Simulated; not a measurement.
CdS (zincblende type), DFT, PBE, all-electron LAPW, scalar-relativistic, on 1 thread of Intel(R) Xeon(R) 6975P-C (Granite Rapids) (shared host).

Command: `dft run input.yaml --threads 1 --pin off --max-ram 2048MiB --backend cpu --events-out ev --progress --plain --runs-dir out`

```yaml
crystal:
  lattice:
    - [0.0, 2.655839456, 2.655839456]
    - [2.655839456, 0.0, 2.655839456]
    - [2.655839456, 2.655839456, 0.0]
  atoms:
    - { symbol: Cd, position: [0.0, 0.0, 0.0] }
    - { symbol: S, position: [0.25, 0.25, 0.25] }
kpoints:
  mp_grid: { grid: [13, 13, 13] }
scf:
  occupations: { method: fermi_dirac, width: 0.05 }
hamiltonian:
  xc: pbe
  pseudopotentials: { kind: all_electron, lapw: { basis_error: 0.001 } }
output:
  forces: true
  stress: true
  eigenvalues: true
  populations: true
```

How large is the problem that the program sets up?

84 irreducible k-points, 459 plane waves at Γ, 27 bands.

About how long does it take?

20 s of wall time for 7 SCF iterations. Times on shared machines scatter by tens of per cent.
